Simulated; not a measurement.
**Structures of Li3Pb: which is lowest?**

Plane-wave DFT with scalar-relativistic PAW potentials, cutoff 420 eV, Γ-centred meshes chosen by cell and gap, Gaussian smearing with energies taken to zero width. Every cell was relaxed (cell and atoms) in a run of its own, within the symmetry of its start. Functional: PBE.

Relaxed structures (starts from databases or built by putting these elements on another compound's sites):
A. P6_3/mmc, 8 atoms in the computed cell, a = 6.072 Å, c = 4.895 Å; sites (symmetry × multiplicity) Li mm2 × 6, Pb -6m2 × 2; start: built
B. Pm-3m, 4 atoms in the computed cell, a = 4.291 Å; sites (symmetry × multiplicity) Li 4/mm.m × 3, Pb m-3m × 1; start: built
C. P4/mmm, 4 atoms in the computed cell, a = 4.627 Å, c = 3.673 Å; sites (symmetry × multiplicity) Li 4/mmm × 1 + mmm. × 2, Pb 4/mmm × 1; start: built
D. P6/mmm, 4 atoms in the computed cell, a = 4.941 Å, c = 5.542 Å; sites (symmetry × multiplicity) Li -6m2 × 2 + 6/mmm × 1, Pb 6/mmm × 1; start: built
E. I4/mmm, 8 atoms in the computed cell, a = 4.755 Å, c = 6.635 Å; sites (symmetry × multiplicity) Li -4m2 × 4 + 4/mmm × 2, Pb 4/mmm × 2; start: built

Problem. Rank them by energy. Could pressure change the order?

Solution.
| structure | group | E − E(lowest) (meV/atom) | V (Å³/atom) | gap on mesh (eV) |
| --- | --- | --- | --- | --- |
| E | I4/mmm | 0.0 | 18.75 | 0.00 |
| A | P6_3/mmc | 51 | 19.53 | 0.00 |
| C | P4/mmm | 74 | 19.66 | 0.00 |
| B | Pm-3m | 87 | 19.75 | 0.00 |
| D | P6/mmm | 284 | 29.30 | 0.00 |

E is lowest, 51 meV/atom under A. The lowest is also the densest of these, so pressure wouldn't bring one of the others in at first order. Other structures may lie lower than all of these, and vibrations aren't counted.

Spin-orbit coupling is left out, which matters for the bands of heavy elements. For Tl, Pb and Bi spin-orbit coupling shifts energies too.

Timing: 5 timed runs behind this (PBE cell relaxation; inputs of 4 to 8 atoms) took 17 s to 4.6 min of wall time each (median 39 s), on one thread of Arm Neoverse V1. Launch command: `dft run input.yaml --threads 1 --pin off --max-ram 2560MiB --backend cpu --events-out ev --progress --plain --runs-dir out`. The hosts were shared, so the times are rough. The program was a development build.
